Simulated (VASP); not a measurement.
# WS2 in VASP: relaxation of cell and atoms with r2SCAN

Aim: the relaxation of cell and atoms of WS2 with r2SCAN.

All numbers are computed with VASP 6.6.1; they aren't measurements. Logs are shortened: lines on timing, memory, paths and dates and some standing lists are left out, and cuts for length are marked.

### Step 1. Starting point

The cell holds a sheet with vacuum, 3 atoms: a = 3.170 Å, b = 3.170 Å, c = 19.140 Å, α = 90.00°, β = 90.00°, γ = 120.00°.

The cell was built by a generator and needn't be a form met in nature.

### Step 2. Relaxation of cell and atoms, r2SCAN

INCAR

```
SYSTEM = WS2
ALGO = Normal
EDIFF = 1E-7
EDIFFG = -0.005
ENCUT = 600
IBRION = 2
ISIF = 3
ISMEAR = 0
KPAR = 2
LASPH = .TRUE.
LATTICE_CONSTRAINTS = .TRUE. .TRUE. .FALSE.
LCHARG = .FALSE.
LMIXTAU = .TRUE.
LREAL = .FALSE.
LWAVE = .FALSE.
METAGGA = R2SCAN
NELM = 120
NSW = 40
PREC = Accurate
SIGMA = 0.03
```

KPOINTS

```
k-points
0
G
  12 12 1
  0 0 0
```

POSCAR

```
WS2
1.0
    3.1700000000      0.0000000000      0.0000000000
   -1.5850000000      2.7453005300      0.0000000000
    0.0000000000      0.0000000000     19.1400000000
S W
2 1
Direct
    0.6666670000      0.3333330000      0.4179728300
    0.6666670000      0.3333330000      0.5820271700
    0.3333330000      0.6666670000      0.5000000000
```

Potentials or basis: VASP PAW PBE potentials, release 64 (S, W_sv).

On the command line:

```bash
$ cat potpaw_PBE.64/S/POTCAR potpaw_PBE.64/W_sv/POTCAR > POTCAR
$ mpirun -np 2 vasp_std > vasp.out
```

OUTCAR:

```text
SYSTEM = WS2
   EDIFF = 1E-7
   EDIFFG = -0.005
   ENCUT = 600
   IBRION = 2
   ISIF = 3
   ISMEAR = 0
   LASPH = .TRUE.
   LREAL = .FALSE.
   METAGGA = R2SCAN
   NELM = 120
   NSW = 40
   PREC = Accurate

 ion  position               nearest neighbor table
   1  0.667  0.333  0.418-   3 2.41   3 2.41   3 2.41
   2  0.667  0.333  0.582-   3 2.41   3 2.41   3 2.41
   3  0.333  0.667  0.500-   1 2.41   2 2.41   1 2.41   2 2.41   1 2.41   2 2.41

  LATTYP: Found a hexagonal cell.
 ALAT       =     3.1700000000
 C/A-ratio  =     6.0378548896

  Lattice vectors:

 A1 = (   3.1700000000,   0.0000000000,   0.0000000000)
 A2 = (  -1.5850000000,   2.7453005300,   0.0000000000)
 A3 = (   0.0000000000,   0.0000000000,  19.1400000000)

Analysis of symmetry for initial positions (statically):
=====================================================================
 Subroutine PRICEL returns:
 Original cell was already a primitive cell.

 Routine SETGRP: Setting up the symmetry group for a
 hexagonal supercell.

 Subroutine GETGRP returns: Found 12 space group operations
 (whereof 12 operations were pure point group operations)
 out of a pool of 24 trial point group operations.

The static configuration has the point symmetry D_3h.

Analysis of symmetry for dynamics (positions and initial velocities):
=====================================================================
 Subroutine PRICEL returns:
 Original cell was already a primitive cell.

 Routine SETGRP: Setting up the symmetry group for a
 hexagonal supercell.

 Subroutine GETGRP returns: Found 12 space group operations
 (whereof 12 operations were pure point group operations)
 out of a pool of 24 trial point group operations.

The dynamic configuration has the point symmetry D_3h.

 Subroutine INISYM returns: Found 12 space group operations
 (whereof 12 operations are pure point group operations),
 and found     1 'primitive' translations

----------------------------------------------------------------------------------------

                                     Primitive cell

  volume of cell :     166.5678

  direct lattice vectors                    reciprocal lattice vectors
     3.170000000  0.000000000  0.000000000     0.315457413  0.182129422  0.000000000
    -1.585000000  2.745300530  0.000000000     0.000000000  0.364258845  0.000000000
     0.000000000  0.000000000 19.140000000     0.000000000  0.000000000  0.052246604

  length of vectors
     3.170000000  3.170000000 19.140000000     0.364258845  0.364258845  0.052246604

  position of ions in fractional coordinates (direct lattice)
     0.666667000  0.333333000  0.417972830
     0.666667000  0.333333000  0.582027170
     0.333333000  0.666667000  0.500000000

  ion indices of the primitive-cell ions
   primitive index   ion index
                 1           1
                 2           2
                 3           3

----------------------------------------------------------------------------------------

 KPOINTS: k-points

Automatic generation of k-mesh.
 Grid dimensions read from file:
 generate k-points for:   12   12    1

 Generating k-lattice:

  Cartesian coordinates                     Fractional coordinates (reciprocal lattice)
     0.026288118  0.015177452  0.000000000     0.083333333  0.000000000  0.000000000
     0.000000000  0.030354904  0.000000000     0.000000000  0.083333333  0.000000000
     0.000000000  0.000000000  0.052246604     0.000000000  0.000000000  1.000000000

  Length of vectors
     0.030354904  0.030354904  0.052246604

  Shift w.r.t. Gamma in fractional coordinates (k-lattice)
     0.000000000  0.000000000  0.000000000

 Subroutine IBZKPT returns following result:
 ===========================================

 Found     19 irreducible k-points:

 Following reciprocal coordinates:
            Coordinates               Weight
  0.000000  0.000000  0.000000      1.000000
  0.083333  0.000000  0.000000      6.000000
  0.166667 -0.000000  0.000000      6.000000
  0.250000 -0.000000  0.000000      6.000000
  0.333333 -0.000000  0.000000      6.000000
  0.416667 -0.000000  0.000000      6.000000
[... 11 lines left out ...]
  0.333333  0.250000  0.000000     12.000000
  0.333333  0.333333  0.000000      2.000000
   k-points           NKPTS =     19   k-points in BZ     NKDIM =     19   number of bands    NBANDS=     17
   number of dos      NEDOS =    301   number of ions     NIONS =      3
   total plane-waves  NPLWV = 125440
   dimension x,y,z NGX =    28 NGY =   28 NGZ =  160
   dimension x,y,z NGXF=    56 NGYF=   56 NGZF=  320
   ions per type =               2   1
   NGX,Y,Z   is equivalent  to a cutoff of  14.68, 14.68, 13.90 a.u.
   NGXF,Y,Z  is equivalent  to a cutoff of  29.37, 29.37, 27.79 a.u.
 SYSTEM =  WS2
   PREC   = accura    normal or accurate (medium, high low for compatibility)
   ISTART =      0    job   : 0-new  1-cont  2-samecut
   ICHARG =      2    charge: 1-file 2-atom 10-const
   ISPIN  =      1    spin polarized calculation?
   LNONCOLLINEAR =      F non collinear calculations
   LSORBIT =      F    spin-orbit coupling
   LASPH  =      T    aspherical Exc in radial PAW
   ENCUT  =  600.0 eV  44.10 Ry    6.64 a.u.   6.33  6.33 38.23*2*pi/ulx,y,z
   NELM   =    120;   NELMIN=  2; NELMDL= -5     # of ELM steps
   EDIFF  = 0.1E-06   stopping-criterion for ELM
   LREAL  =      F    real-space projection
   EDIFFG = -.5E-02   stopping-criterion for IOM
   NSW    =     40    number of steps for IOM
   IBRION =      2    ionic relax: 0-MD 1-quasi-New 2-CG
   NFREE  =      1    steps in history (QN), initial steepest desc. (CG)
   ISIF   =      3    stress and relaxation
   ISYM   =      2    0-nonsym 1-usesym 2-fastsym
   POTIM  = 0.5000    time-step for ionic-motion
   TEBEG  =    0.0;   TEEND  =   0.0 temperature during run
   PSTRESS=    0.0 pullay stress
   NELECT =      26.0000    total number of electrons
   NUPDOWN=      -1.0000    fix difference up-down
   EMIN   =  10.00;   EMAX   =-10.00  energy-range for DOS
   EFERMI =   0.00;   METHOD = LEGACY
   ISMEAR =     0;   SIGMA  =   0.03  broadening in eV -4-tet -1-fermi 0-gaus
   EFERMI_NEDOS =   21; number of points for ismear=-14 and -15
   IALGO  =     38    algorithm
   IMIX   =      4    mixing-type and parameters
     AMIX     =   0.40;   BMIX     =  1.00
     AMIX_MAG =   1.60;   BMIX_MAG =  1.00
  volume/ion in A,a.u.               =      55.52       374.69
  Fermi-wavevector in a.u.,A,eV,Ry     =   0.881459  1.665716 10.571325  0.776970
  Thomas-Fermi vector in A             =   2.001958
   LORBIT       =      0    0 simple, 1 ext, 2 COOP (PROOUT), +10 PAW based schemes
   METAGGA = R2SCAN    functional components
   LHFCALC =     F    Hartree Fock is set to
   AEXX    =    0.0000 exact exchange contribution
   IVDW    =     0    specifies the selected vdW correction
   LEPSILON=     F    determine dielectric tensor
   LRPA    =     F    only Hartree local field effects (RPA)
 conjugate gradient relaxation of ions
 non-spin polarized calculation
 Gauss-broadening in eV      SIGMA  =   0.03
  energy-cutoff  :      600.00
  volume of cell :      166.57
 maximum number of plane-waves:      5595
 NGX is ok and might be reduce to    28
   NGX = 13   NGY = 13   NGZ = 77

--------------------------------------- Ionic step        1  -------------------------------------------

 number of electron      25.9999997 magnetization

 Free energy of the ion-electron system (eV)
  ---------------------------------------------------
  ext. energy  EPLUGINS =         0.00000000
  ---------------------------------------------------
  free energy    TOTEN  =       -70.03916989 eV

  energy without entropy =      -70.03916989  energy(sigma->0) =      -70.03916989

------------------------ aborting loop because EDIFF is reached ----------------------------------------

  FORCE on cell =-STRESS in cart. coord.  units (eV):
  Direction    XX          YY          ZZ          XY          YZ          ZX
  --------------------------------------------------------------------------------------
  -------------------------------------------------------------------------------------
  Total        0.2965445      0.2965445     -0.4082241      0.0000000      0.0000000      0.0000000
  in kB        2.8523927      2.8523927     -3.9266128      0.0000000      0.0000000      0.0000000
  external PRESSURE =       0.5927242 kB  Pullay stress =       0.0000000 kB

 VOLUME and BASIS-vectors are now :
 -----------------------------------------------------------------------------
  energy-cutoff  :      600.00
  volume of cell :      166.57
      direct lattice vectors                 reciprocal lattice vectors
     3.170000000  0.000000000  0.000000000     0.315457413  0.182129422  0.000000000
    -1.585000000  2.745300530  0.000000000     0.000000000  0.364258845  0.000000000
     0.000000000  0.000000000 19.140000000     0.000000000  0.000000000  0.052246604
[... 112 lines left out ...]
 POSITION                                       TOTAL-FORCE (eV/Angst)
 -----------------------------------------------------------------------------------
      1.59134      0.91876      8.01306         0.000000      0.000000     -0.055675
      1.59134      0.91876     11.12694         0.000000      0.000000      0.055675
     -0.00000      1.83752      9.57000        -0.000000      0.000000      0.000000
 -----------------------------------------------------------------------------------
    total drift:                                0.000183     -0.000105      0.000000

  FREE ENERGIE OF THE ION-ELECTRON SYSTEM (eV)
  ---------------------------------------------------
  free  energy   TOTEN  =       -70.0415757730 eV

  energy  without entropy=      -70.0415757730  energy(sigma->0) =      -70.04157577

--------------------------------------- Ionic step        5  -------------------------------------------

 number of electron      25.9999997 magnetization

 Free energy of the ion-electron system (eV)
  ---------------------------------------------------
  ext. energy  EPLUGINS =         0.00000000
  ---------------------------------------------------
  free energy    TOTEN  =       -70.04172120 eV

  energy without entropy =      -70.04172120  energy(sigma->0) =      -70.04172120

 E-fermi :  -1.7489     XC(G=0):  -4.0687

 val. band max:       -1.9006912912   @ k =   0.0000   0.0000   0.0000
 cond. band min:       0.0006139612   @ k =   0.3333   0.3333   0.0000
 fundamental gap:      1.9013052524
 Fermi energy:        -1.7489381651

 k-point     1 :       0.0000    0.0000    0.0000
  band No.  band energies     occupation
      1     -77.8775      2.00000
      2     -41.4634      2.00000
      3     -41.3115      2.00000
      4     -41.3115      2.00000
      5     -17.3938      2.00000
      6     -15.6578      2.00000
[... 9 lines left out ...]
     16       1.3231      0.00000
     17       1.3231      0.00000
[... 380 lines left out ...]
 POSITION                                       TOTAL-FORCE (eV/Angst)
 -----------------------------------------------------------------------------------
      1.59151      0.91886      8.01056        -0.000000      0.000000     -0.000754
      1.59151      0.91886     11.12944         0.000000      0.000000      0.000754
     -0.00000      1.83772      9.57000         0.000000     -0.000000      0.000000
 -----------------------------------------------------------------------------------
    total drift:                                0.000182     -0.000105      0.000000

  FREE ENERGIE OF THE ION-ELECTRON SYSTEM (eV)
  ---------------------------------------------------
  free  energy   TOTEN  =       -70.0417211956 eV

  energy  without entropy=      -70.0417211956  energy(sigma->0) =      -70.04172120

 reached required accuracy - stopping structural energy minimisation
```

Run time: 19 min. Hardware: 2 MPI ranks of Intel Xeon Platinum 8488C (Sapphire Rapids), shared host; peak memory 0.46 GiB.

What came out:

```
Free energy                            : -70.0417 eV
Relaxed volume                         : 55.98 Å³/atom
Relaxed cell                           : a = 3.183 Å, b = 3.183 Å, c = 19.140 Å, α = 90.00°, β = 90.00°, γ = 120.00°
Space group after relaxing (to 0.05 Å) : P-6m2 (No. 187)
Energy gained by relaxing              : 0.9 meV/atom
Ionic steps                            : 5
Band gap on the k mesh                 : 1.90 eV, indirect (least direct gap 1.92 eV)
```

Step by step:
```tsv
step	energy change (eV)	largest force (eV/Å)	pressure (GPa)	volume (Å³)
1	0.0000	0.1268	0.06	166.57
2	-0.0020	0.1063	-0.23	168.16
3	-0.0020	0.1084	-0.20	168.01
4	-0.0024	0.0557	0.10	167.90
5	-0.0026	0.0008	0.00	167.94
```

Final structure:
```
CELL_PARAMETERS angstrom
3.18302 0.00000 0.00000
-1.59151 2.75658 0.00000
0.00000 0.00000 19.14000
ATOMIC_POSITIONS crystal
S 0.66667 0.33333 0.41852
S 0.66667 0.33333 0.58148
W 0.33333 0.66667 0.50000
```

Caveat: the PAW data sets were made with another functional, which shifts forces and pressure a little; spin-orbit coupling is left out, which moves the levels of the heavy elements.
